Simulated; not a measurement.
# Photoemission of Na on a AlN sheet in every 6 sites, part 2 of 5

Wanted: the XPS lines and the band structure of Na on a AlN sheet in every 6 sites.

DFT, r2SCAN, plane-wave PAW, default files, scalar-relativistic.

So far, gap on the path (eV): step 2 (the plain sheet) 3.41.

## (3) Relaxing the atoms

System of this step: NaAl3N3. The cell holds 7 atoms: 1 Na, 3 Al and 3 N. Cell: a = 5.414 Å, b = 5.414 Å, c = 16.132 Å, α = 90.0°, β = 90.0°, γ = 120.0°. It derives from AlN. How the cell was made: modified sheet; group set above the sheet; group: Na. Vacuum lies along c.

The cut or typed positions aren't at rest, and spectra shift with geometry, so the relaxation comes first. A dipole correction cancels the field between unlike faces.

Input file input.yaml:

```yaml
crystal:
  lattice:
    - [4.689, 2.7071954122, 0.0]
    - [-4.689, 2.7071954122, 0.0]
    - [0.0, 0.0, 16.1317297601]
  atoms:
    - { symbol: Na, position: [0.331064242, 0.663991856, 0.566072572], spin: 0.3 }
    - { symbol: Al, position: [0.667747468, 0.008890998, 0.435555912] }
    - { symbol: "N", position: [0.663946158, 0.664998057, 0.434915056], spin: 0.3 }
    - { symbol: Al, position: [0.00162324, 0.669330926, 0.434753498], spin: 0.3 }
    - { symbol: "N", position: [0.335155748, 0.003594081, 0.434203247], spin: 0.3 }
    - { symbol: Al, position: [0.332187502, 0.331582725, 0.434107931] }
    - { symbol: "N", position: [0.001351999, 0.335002664, 0.433927428], spin: 0.3 }
magnetization:
  spin_polarized: true
kpoints:
  mp_grid: { grid: [6, 6, 1] }
scf:
  occupations: { method: fermi_dirac, width: 0.03 }
  n_extra_bands: 8
hamiltonian:
  xc: r2scan
  pseudopotentials: { kind: paw }
output:
  forces: true
  write_potential: true
  volumetric_format: []
efield:
  axis: 3
  dipole_correction: true
relax:
  f_tol: 0.03
  max_steps: 45
```

Command:

```bash
$ dft run input.yaml --threads 4 --pin off --max-ram 6144MiB --backend cpu --events-out ev --progress --plain --runs-dir out
```

Numbers of over 12 decimals in the logs are rounded to 6 here.

What it wrote:

```text
[...]
Crystal: 7 atoms, lattice volume = 409.554 Å³
Basis set: ecut = 500 eV, 10283 PW (Γ), exchange–correlation on 160×160×480 points (64 copies of the dense FFT grid, shifted against one another)
Bands: 25, of which v1, the nominal top of the filled ones, is band 17 counted from 1 (16 counted from 0)
Symmetry: 1 space group operations
k-points: 20 of 36 (time reversal used)
[...]
Starting moments: Σ|m| = 1.5 μB on 5 of 7 sites
[...]
SCF iter   1: F=—  HF=-4280.038647 eV  |F-HF|=—  |Δ(HF+E_count)|=         —  Δρ=4.51e-2 (↑3.53e-2 ↓4.51e-2)  dr2=3.88e1  dr2_τ=7.82e-1  dr2_m=2.80e-1  M=0.056 μB ∫|m|=0.206 μB  β_m=0.30  ethr=3.10e-3  p=-0.000 e·Å  D=-1.02e-7 V/Å  ΔV_dip=0.00 eV  dr2_dipole=4.18e-1  V_vac-E_F(+/−)=5.22/5.22 eV  ⟨swp⟩=11.2  Hψ=6379  notcnv=0
efield: sawtooth ramp at fractional position 0.9500 (placed from the atoms, in the widest stretch of the axis that holds none; the zero of the levels goes with the place), width 0.1000; the density the first Hamiltonian is built on has a dipole p = -0.000 e·Å; the dipole correction subtracts the counter field D = -1.02e-7 V/Å, which shifts the + side's vacuum level by +0.00 eV against the − side's; the planar-averaged density in the ramp window peaks in size at 2.0e-6 e/Å³
[...]
spin=Collinear: Resta preconditioning applied to the charge; magnetization (m = ρ↑ − ρ↓) channel mixes plain (no charge-response kernel on spin).
SCF iter   2: F=—  HF=-4269.937315 eV  |F-HF|=—  |Δ(HF+E_count)|=    1.01e1  Δρ=1.55e-2 (↑1.19e-2 ↓1.55e-2)  dr2=3.59e0  dr2_τ=1.70e-1  dr2_m=1.45e-1  M=0.053 μB ∫|m|=0.182 μB  β_m=0.30  ethr=3.10e-3  p=0.309 e·Å  D=1.37e-1 V/Å  ΔV_dip=-2.21 eV  dr2_dipole=6.36e-2  V_vac-E_F(+/−)=2.54/4.74 eV  ⟨swp⟩=4.3  Hψ=2838  notcnv=0  defer=78  κ⁻¹=1.0e0(r=1)
[...]
SCF iter   6: F=—  HF=-4269.518590 eV  |F-HF|=—  |Δ(HF+E_count)|=   6.84e-3  Δρ=1.84e-3 (↑1.84e-3 ↓1.73e-3)  dr2=6.96e-3  dr2_τ=1.91e-4  dr2_m=1.15e-2  M=0.036 μB ∫|m|=0.095 μB  β_m=0.34  ethr=1.86e-4  p=-0.020 e·Å  D=-8.78e-3 V/Å  ΔV_dip=0.14 eV  dr2_dipole=2.20e-3  V_vac-E_F(+/−)=2.83/2.69 eV  ⟨swp⟩=4.2  Hψ=1635  notcnv=0  defer=90
[...]
spin-set hold released at iteration 6 (site moments contracting): the magnetisation degrees of freedom join the quasi-Newton model from the next iteration; the mixer history was flushed
SCF iter   7: F=—  HF=-4269.522450 eV  |F-HF|=—  |Δ(HF+E_count)|=   3.86e-3  Δρ=1.30e-3 (↑1.22e-3 ↓1.30e-3)  dr2=1.15e-3  dr2_τ=8.30e-5  dr2_m=5.68e-3  M=0.032 μB ∫|m|=0.079 μB  β_m=0.36  ethr=2.11e-5  p=-0.041 e·Å  D=-1.83e-2 V/Å  ΔV_dip=0.29 eV  dr2_dipole=1.05e-4  V_vac-E_F(+/−)=2.91/2.62 eV  ⟨swp⟩=4.8  Hψ=1805  notcnv=0  defer=90  κ⁻¹=1.0e0(r=1)
[...]
SCF iter  14: F=-4269.528073 eV  HF=-4269.528073 eV  |F-HF|=1.15e-7  |Δ(HF+E_count)|=   5.29e-7  Δρ=1.66e-6 (↑1.47e-6 ↓1.66e-6)  dr2=8.62e-9  dr2_τ=2.34e-10  dr2_m=6.28e-9  M=0.003 μB ∫|m|=0.003 μB  ethr=5.57e-11  p=-0.032 e·Å  D=-1.43e-2 V/Å  ΔV_dip=0.23 eV  dr2_dipole=1.99e-11  V_vac-E_F(+/−)=2.90/2.67 eV  ⟨swp⟩=9.5  Hψ=5844  notcnv=0
WARN: efield: at this solve's end the planar-averaged density reaches 1.88e-5 e/Å³ inside the ramp window [0.8880, 0.1120] (bound 1e-5 e/Å³); the window's nearer edge stands 5.19 Å from this solve's nearest atom along the axis. Its work functions, free energy, forces, stress, dipole, levels and responses can be off, and this figure does not tell by how much. A short vacuum, a low `basis.ecutwfc` or `basis.ecutrho_ratio` and negative occupations (`scf.occupations.method`) can put density there. See the manual's quickstart, § The vacuum guard
WARN: the starting moments were not kept: the SCF closed with an absolute magnetisation of 3.2e-3 μB, where they sum to 1.5 μB in size (5 sites). That is at most 0.1 of that sum. Measured as dr2_m measures the in/out step, that magnetisation stands 2.8e-7 eV from none, at or under the dr2_threshold of 2.3e-5 eV: it is no larger than a step whose dr2_m would equal this threshold. The system may hold no moment; this SC [...]
SCF 1 converged in 14 iterations: F = -4269.528073 eV  dr2 = 8.62e-9
[...]
relax step   1: F+E_penalty+E_count = -4269.52807344 eV  Δ(F+E_penalty+E_count) = +0.000e0 eV  max|allowed force component| = 1.227e0 eV/Å  Δτ_max = 0.0000 Å  (14 SCF iters, dr2 threshold 2.25e-5 eV, accepted)
[...]
Starting moments: Σ|m| = 1.5 μB on 5 of 7 sites; this step starts from the density that it was given
[...]
iter 1 solved again at ethr=7.05e-5 eV; its pass at ethr=3.10e-3 eV (dr2=2.33e-2 eV) is discarded
SCF iter   1: F=—  HF=-4269.893142 eV  |F-HF|=—  |Δ(HF+E_count)|=         —  Δρ=3.54e-3 (↑2.73e-3 ↓3.54e-3)  dr2=2.35e-2  dr2_τ=1.61e-1  dr2_m=3.31e-2  M=0.014 μB ∫|m|=0.038 μB  β_m=0.30  ethr=7.05e-5  p=-0.032 e·Å  D=-1.43e-2 V/Å  ΔV_dip=0.23 eV  dr2_dipole=2.76e-3  V_vac-E_F(+/−)=2.92/2.69 eV  ⟨swp⟩=2.0  Hψ=6107  notcnv=0  defer=100
efield: sawtooth ramp at fractional position 0.9500 (handed on by an earlier solve), width 0.1000; the density the first Hamiltonian is built on has a dipole p = -0.032 e·Å; the dipole correction subtracts the counter field D = -1.43e-2 V/Å, which shifts the + side's vacuum level by +0.23 eV against the − side's; the planar-averaged density in the ramp window peaks in size at 2.7e-5 e/Å³
[...]
SCF iter   2: F=—  HF=-4269.791404 eV  |F-HF|=—  |Δ(HF+E_count)|=   1.02e-1  Δρ=2.49e-3 (↑2.06e-3 ↓2.49e-3)  dr2=1.13e-2  dr2_τ=8.86e-4  dr2_m=1.77e-2  M=0.005 μB ∫|m|=0.023 μB  β_m=0.32  ethr=7.05e-5  p=-0.050 e·Å  D=-2.23e-2 V/Å  ΔV_dip=0.36 eV  dr2_dipole=1.74e-3  V_vac-E_F(+/−)=2.90/2.54 eV  ⟨swp⟩=4.0  Hψ=2254  notcnv=0  defer=100  κ⁻¹=1.0e0(r=1)
[...]
SCF iter   7: F=-4269.820132 eV  HF=-4269.820124 eV  |F-HF|=7.66e-6  |Δ(HF+E_count)|=   5.14e-5  Δρ=1.47e-5 (↑1.47e-5 ↓1.44e-5)  dr2=5.30e-6  dr2_τ=3.09e-8  dr2_m=1.77e-8  M=0.003 μB ∫|m|=0.003 μB  ethr=7.67e-8  p=-0.037 e·Å  D=-1.62e-2 V/Å  ΔV_dip=0.26 eV  dr2_dipole=3.52e-10  V_vac-E_F(+/−)=2.80/2.54 eV  ⟨swp⟩=10.9  Hψ=6767  notcnv=0
[...]
the starting moments were not kept: the SCF closed with an absolute magnetisation of 2.9e-3 μB, where they sum to 1.5 μB in size (5 sites). That is at most 0.1 of that sum. Measured as dr2_m measures the in/out step, that magnetisation stands 2.1e-7 eV from none, at or under the dr2_threshold of 9.4e-5 eV: it is no larger than a step whose dr2_m would equal this threshold.
SCF 2 converged in 7 iterations: F = -4269.820132 eV  dr2 = 5.30e-6
relax step   2: F+E_penalty+E_count = -4269.82013168 eV  Δ(F+E_penalty+E_count) = -2.921e-1 eV  max|allowed force component| = 5.694e-1 eV/Å  Δτ_max = 0.1956 Å  (7 SCF iters, dr2 threshold 9.42e-5 eV, accepted)
SCF iter   1: F=—  HF=-4269.946211 eV  |F-HF|=—  |Δ(HF+E_count)|=         —  Δρ=2.74e-3 (↑2.13e-3 ↓2.74e-3)  dr2=4.46e-2  dr2_τ=9.70e-2  dr2_m=1.77e-2  M=0.013 μB ∫|m|=0.033 μB  β_m=0.30  ethr=2.85e-4  p=-0.037 e·Å  D=-1.62e-2 V/Å  ΔV_dip=0.26 eV  dr2_dipole=2.90e-3  V_vac-E_F(+/−)=2.88/2.62 eV  ⟨swp⟩=5.2  Hψ=3743  notcnv=0  defer=94
[...]
SCF iter   8: F=-4269.884860 eV  HF=-4269.884858 eV  |F-HF|=2.07e-6  |Δ(HF+E_count)|=   5.18e-6  Δρ=7.68e-6 (↑7.68e-6 ↓7.65e-6)  dr2=8.94e-7  dr2_τ=6.98e-9  dr2_m=1.68e-9  M=0.003 μB ∫|m|=0.003 μB  ethr=8.67e-9  p=-0.038 e·Å  D=-1.68e-2 V/Å  ΔV_dip=0.27 eV  dr2_dipole=1.04e-8  V_vac-E_F(+/−)=2.83/2.56 eV  ⟨swp⟩=9.6  Hψ=6114  notcnv=0
[...]
SCF 3 converged in 8 iterations: F = -4269.884860 eV  dr2 = 8.94e-7
relax step   3: F+E_penalty+E_count = -4269.88485993 eV  Δ(F+E_penalty+E_count) = -6.473e-2 eV  max|allowed force component| = 2.279e-1 eV/Å  Δτ_max = 0.1386 Å  (8 SCF iters, dr2 threshold 2.03e-5 eV, accepted)
[... from here on, the SCF cycles and remarks between the steps are left out ...]
relax step   4: F+E_penalty+E_count = -4269.92507453 eV  Δ(F+E_penalty+E_count) = -4.021e-2 eV  max|allowed force component| = 1.343e-1 eV/Å  Δτ_max = 0.2000 Å  (10 SCF iters, dr2 threshold 8.32e-6 eV, accepted)
relax step   5: F+E_penalty+E_count = -4269.93745565 eV  Δ(F+E_penalty+E_count) = -1.238e-2 eV  max|allowed force component| = 4.666e-2 eV/Å  Δτ_max = 0.1905 Å  (10 SCF iters, dr2 threshold 2.89e-6 eV, accepted)
relax step   6: F+E_penalty+E_count = -4269.94091323 eV  Δ(F+E_penalty+E_count) = -3.458e-3 eV  max|allowed force component| = 2.199e-2 eV/Å  Δτ_max = 0.1887 Å  (18 SCF iters, accepted)
relax step   7: F+E_penalty+E_count = -4269.94190419 eV  Δ(F+E_penalty+E_count) = -9.910e-4 eV  max|allowed force component| = 2.620e-2 eV/Å  Δτ_max = 0.0310 Å  (10 SCF iters, accepted)
relax step   8: F+E_penalty+E_count = -4269.94327050 eV  Δ(F+E_penalty+E_count) = -1.366e-3 eV  max|allowed force component| = 3.066e-2 eV/Å  Δτ_max = 0.0358 Å  (10 SCF iters, accepted)
relax step   9: F+E_penalty+E_count = -4269.95522164 eV  Δ(F+E_penalty+E_count) = -1.195e-2 eV  max|allowed force component| = 6.072e-2 eV/Å  Δτ_max = 0.1954 Å  (10 SCF iters, dr2 threshold 9.40e-7 eV, accepted)
relax step  10: F+E_penalty+E_count = -4269.97440491 eV  Δ(F+E_penalty+E_count) = -1.918e-2 eV  max|allowed force component| = 8.976e-2 eV/Å  Δτ_max = 0.1952 Å  (10 SCF iters, dr2 threshold 3.69e-6 eV, accepted)
relax step  11: F+E_penalty+E_count = -4269.99006309 eV  Δ(F+E_penalty+E_count) = -1.566e-2 eV  max|allowed force component| = 8.937e-2 eV/Å  Δτ_max = 0.1455 Å  (9 SCF iters, dr2 threshold 8.06e-6 eV, accepted)
relax step  12: F+E_penalty+E_count = -4270.01306300 eV  Δ(F+E_penalty+E_count) = -2.300e-2 eV  max|allowed force component| = 8.586e-2 eV/Å  Δτ_max = 0.1950 Å  (9 SCF iters, dr2 threshold 7.92e-6 eV, accepted)
relax step  13: F+E_penalty+E_count = -4270.03365084 eV  Δ(F+E_penalty+E_count) = -2.059e-2 eV  max|allowed force component| = 7.027e-2 eV/Å  Δτ_max = 0.1952 Å  (10 SCF iters, dr2 threshold 6.81e-6 eV, accepted)
relax step  14: F+E_penalty+E_count = -4270.04537916 eV  Δ(F+E_penalty+E_count) = -1.173e-2 eV  max|allowed force component| = 3.612e-2 eV/Å  Δτ_max = 0.1929 Å  (10 SCF iters, dr2 threshold 3.31e-6 eV, accepted)
relax step  15: F+E_penalty+E_count = -4270.04527351 eV  Δ(F+E_penalty+E_count) = +1.057e-4 eV  max|allowed force component| = 9.172e-2 eV/Å  Δτ_max = 0.1972 Å  (19 SCF iters, rejected (line search))
relax step  16: F+E_penalty+E_count = -4270.04537922 eV  Δ(F+E_penalty+E_count) = -5.306e-8 eV  max|allowed force component| = 3.610e-2 eV/Å  Δτ_max = 0.0000 Å  (13 SCF iters, accepted)
relax step  17: F+E_penalty+E_count = -4270.04526732 eV  Δ(F+E_penalty+E_count) = +1.119e-4 eV  max|allowed force component| = 9.176e-2 eV/Å  Δτ_max = 0.1973 Å  (12 SCF iters, rejected (line search))
relax step  18: F+E_penalty+E_count = -4270.04831900 eV  Δ(F+E_penalty+E_count) = -2.940e-3 eV  max|allowed force component| = 1.050e-2 eV/Å  Δτ_max = 0.0987 Å  (17 SCF iters, accepted)
SCF iter   1: F=—  HF=-4270.001018 eV  |F-HF|=—  |Δ(HF+E_count)|=         —  Δρ=8.09e-4 (↑7.85e-4 ↓8.09e-4)  dr2=1.48e-3  dr2_τ=9.48e-3  dr2_m=2.05e-3  M=0.014 μB ∫|m|=0.018 μB  β_m=1.20  ethr=5.45e-5  p=-0.015 e·Å  D=-6.42e-3 V/Å  ΔV_dip=0.10 eV  dr2_dipole=2.17e-5  V_vac-E_F(+/−)=2.87/2.76 eV  ⟨swp⟩=4.0  Hψ=2988  notcnv=0  defer=99
[...]
SCF iter  13: F=-4270.048595 eV  HF=-4270.048595 eV  |F-HF|=5.84e-10  |Δ(HF+E_count)|=   3.28e-9  Δρ=9.45e-8 (↑9.45e-8 ↓9.17e-8)  dr2=1.35e-11  dr2_τ=5.75e-13  dr2_m=2.87e-11  M=0.013 μB ∫|m|=0.013 μB  ethr=1.00e-12  p=-0.015 e·Å  D=-6.53e-3 V/Å  ΔV_dip=0.11 eV  dr2_dipole=3.81e-15  V_vac-E_F(+/−)=2.88/2.77 eV  ⟨swp⟩=7.5  Hψ=4278  notcnv=0
[...]
SCF 19 converged in 13 iterations: F = -4270.048595 eV  dr2 = 1.35e-11
relax step  19: F+E_penalty+E_count = -4270.04859516 eV  Δ(F+E_penalty+E_count) = -2.762e-4 eV  max|allowed force component| = 4.604e-3 eV/Å  Δτ_max = 0.0456 Å  (13 SCF iters, accepted)
NSCF: frozen V_eff on 20 k-points
the band table was solved once a step of the walk had ended and its energy, with any forces and stress, was formed, with the checks that follow a solve (6849 applications of the Hamiltonian). They found nothing against the state; the energy, forces and stress were not computed again (output.eigenvalues in the input reference)
[...]
SCF iter   1: F=—  HF=-4270.048595 eV  |F-HF|=—  |Δ(HF+E_count)|=         —  Δρ=9.45e-8 (↑9.45e-8 ↓9.17e-8)  dr2=1.35e-11  dr2_τ=5.74e-13  dr2_m=2.87e-11  M=0.013 μB ∫|m|=0.013 μB  β_m=1.20  ethr=1.00e-12  p=-0.015 e·Å  D=-6.53e-3 V/Å  ΔV_dip=0.11 eV  dr2_dipole=3.83e-15  V_vac-E_F(+/−)=2.88/2.77 eV  ⟨swp⟩=2.7  Hψ=4219  notcnv=0
efield: sawtooth ramp at fractional position 0.9500 (kept from the solve that this one continues, or follows in the run), width 0.1000; the density the first Hamiltonian is built on has a dipole p = -0.015 e·Å; the dipole correction subtracts the counter field D = -6.53e-3 V/Å, which shifts the + side's vacuum level by +0.11 eV against the − side's; the planar-averaged density in the ramp window peaks in size at 5.6e-5 e/Å³
[...]
SCF iter   2: F=-4270.048595 eV  HF=-4270.048595 eV  |F-HF|=5.71e-10  |Δ(HF+E_count)|=   1.25e-9  Δρ=8.87e-8 (↑8.87e-8 ↓8.72e-8)  dr2=7.10e-12  dr2_τ=4.96e-13  dr2_m=2.72e-11  M=0.013 μB ∫|m|=0.013 μB  ethr=1.00e-12  p=-0.015 e·Å  D=-6.53e-3 V/Å  ΔV_dip=0.11 eV  dr2_dipole=6.72e-15  V_vac-E_F(+/−)=2.88/2.77 eV  ⟨swp⟩=6.8  Hψ=4075  notcnv=0
[...]
the starting moments were not kept: the SCF cl
```

Elapsed: 10 min, on 4 threads of Arm Neoverse V2, shared host; peak memory 1.6 GiB.

Step by step:

```csv
step,energy less that of the first step (eV),largest force component (eV/Å)
1,0.0000,1.2274
2,-0.2921,0.5694
3,-0.3568,0.2279
4,-0.3970,0.1343
5,-0.4094,0.0467
6,-0.4128,0.0220
7,-0.4138,0.0262
8,-0.4152,0.0307
9,-0.4271,0.0607
10,-0.4463,0.0898
11,-0.4620,0.0894
12,-0.4850,0.0859
13,-0.5056,0.0703
14,-0.5173,0.0361
15,-0.5172,0.0917
16,-0.5173,0.0361
17,-0.5172,0.0918
18,-0.5202,0.0105
19,-0.5205,0.0046
```

Relaxation steps 15, 17 were tried and not accepted.

The atoms that moved most (Å):

```csv
atom,dx,dy,dz,length
Na1,-0.009,-1.531,0.608,1.648
N3,-0.002,0.274,-0.203,0.341
N5,0.001,0.248,-0.192,0.313
Al6,-0.002,0.275,-0.101,0.293
N7,-0.006,0.254,0.123,0.282
Al4,-0.011,0.255,-0.112,0.279
Al2,0.029,0.225,-0.123,0.259
```

This step gave:

```
free energy               : -4270.0486 eV
energy at zero smearing   : -4270.0464 eV
smearing term TS          : 0.004467 eV
Fermi energy              : -0.3520 eV
magnetization             : 0.01275 μB
absolute magnetization    : 0.01326 μB
site moments              : 7.76e-4, -6.38e-6, 2.78e-4, -6.39e-6, 2.78e-4, -6.39e-6, 2.96e-4 μB
symmetry operations       : 1
work function, upper face : 2.878 eV
work function, lower face : 2.773 eV
```

The relaxation ends 74 meV an atom lower, with a largest force component of 0.0046 eV/Å. The starting moments have collapsed: the run ends non-magnetic.

(Part 2 of 5 ends here.)

[Logs are printed without paths, hosts, clocks, repeated set-up lines and the standing remarks that a program may print on its own settings, such as how far it seeks lower states.]

[Hosts, paths, dates, database ids (printed as entryN), source tags and the programs' standing remarks are cut or masked in the printed files.]

[Maps of the electrostatic potential energy from the program leave out the sawtooth potential of an applied field or a dipole correction, so their vacuum need not be flat; work functions include it.]
